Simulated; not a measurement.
# VO2, relaxed from a CdI2-type start to space group C2/m (read at 0.02 Å)

The computed numbers are results of PBE+U (U_eff = 3.2 eV on V 3d), scalar-relativistic (collinear spin) in a plane-wave PAW code at 420 eV, Γ-centred 12×12×6 mesh, 0.05 eV Gaussian smearing; PAW files: the program's generated set soft_2.

```
V O
1.0
     2.92024   -0.08051    0.01332
    -1.52985    2.64977    0.00000
     0.02400    0.01386    5.44102
V O
1 2
Direct
  0.00000 0.00000 0.00000
  0.34774 0.67387 0.17488
  0.65226 0.32613 0.82512
```

This is a trial structure; measured cells of the compound in the Crystallography Open Database are in space groups P21/c, Pnma, P42/mnm.

Magnetic state: ferromagnetic, site spin moments V 0.83 μB.

The cell above was scaled in volume, and shape and atoms were relaxed at each volume within its symmetry. Energies are counted from the cell above.

```csv
V (Å³/atom),ΔE (meV/atom),P (GPa),gap on the mesh (eV),largest moment (μB)
13.26,0.3,0.18,1.12,0.83
13.53,0.1,0.21,1.12,0.83
13.81,0.0,0.00,1.13,0.83
14.09,0.0,-0.05,1.13,0.83
14.36,0.1,-0.07,1.14,0.83
14.78,0.3,-0.10,1.14,0.83
```

Q: Can a bulk modulus be trusted from these points?

A: No. The energies are smooth (scatter 0.00 meV/atom), but the pressures don't fall steadily as the cell grows, and the fit's B0′ of 18.9 is out of the usual range: the curve is too flat or too lopsided over this range, as for soft or weakly bound crystals, and a third-order form can't fix it.

The fit puts its minimum at 13.87 Å³/atom, 0.4 % over the cell above, so zero pressure fixes the volume only loosely here.

Open d and f shells can converge to several self-consistent states; this is the one that the run reached. Site moments are of spin, integrated over atomic spheres. The structure is built of weakly bound layers, and this functional has no dispersion term, so their spacing and all that hangs on it (volume, the soft elastic constants, low modes, dielectric constants) are poorly given.

Time and hardware: 6 of the runs behind this (inputs of 3 atoms) needed 57 s to 2.8 min of wall time each (median 2 min), on 2 threads of Arm Neoverse V1. Launch command: `dft run input.yaml --threads 2 --pin off --max-ram 2662MiB --backend cpu --events-out ev --progress --plain --runs-dir out`. The hosts were shared, and the program was a development build.
